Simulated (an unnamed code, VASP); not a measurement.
# Two plane-wave programs on SnGe

```
CELL_PARAMETERS angstrom
4.33800 0.00000 0.00000
-2.16900 3.75682 0.00000
0.00000 0.00000 28.00000
ATOMIC_POSITIONS crystal
Ge 0.33333 0.66667 0.51387
Sn 0.66667 0.33333 0.48613
```

The cell was built by a generator and needn't be a form met in nature.

Alike in both runs: functional PBE; dispersion D3(BJ); k mesh 12 × 12 × 1; occupations gaussian, width 0.1 eV; no spin polarisation.

The unnamed code relaxed the structure, and its values are those at the end. VASP's run is a single point on that final structure, the one shown.

|  | VASP | unnamed code |
| --- | --- | --- |
| version | VASP 6.6.1 | unnamed code |
| potentials or method | VASP PAW PBE potentials, release 64 (Ge_d, Sn_d) | scalar-relativistic, plane waves, PAW |
| plane-wave cutoff (eV) | 520 | 420 |
| valence electrons in the cell | 28 | 28 |

|  | VASP | unnamed code | unnamed code less VASP |
| --- | --- | --- | --- |
| gap on the k mesh at the Fermi level (eV) | 0.22 | 0.22 | +0.001 |
| least direct gap on the mesh (eV) | 0.22 | 0.22 | +0.001 |

The unnamed code warned: «xc_potential_rough_in_thin_density».

Caveats: spin-orbit coupling is left out, which moves the levels of the heavy elements. Expect the measured gap to be larger: semilocal functionals such as PBE lack the derivative discontinuity.

Time and hardware:

|  | unnamed code | VASP |
| --- | --- | --- |
| wall time | 90 s | not given |
| run on | 1 thread | 1 core |
| processor | not recorded | AMD EPYC 9R45 (Zen 5) |
| launch command | `dft run input.yaml --threads 1 --pin off --max-ram 3072MiB --backend cpu --events-out ev --progress --plain --runs-dir out` | `mpirun -np 1 vasp_std > vasp.out` |

Each time is that of a single run on a host shared with other jobs, which can slow it. The unnamed code's time covers its whole relaxation, of 7 steps. The unnamed code was a development build. These times show the scale of the cost.
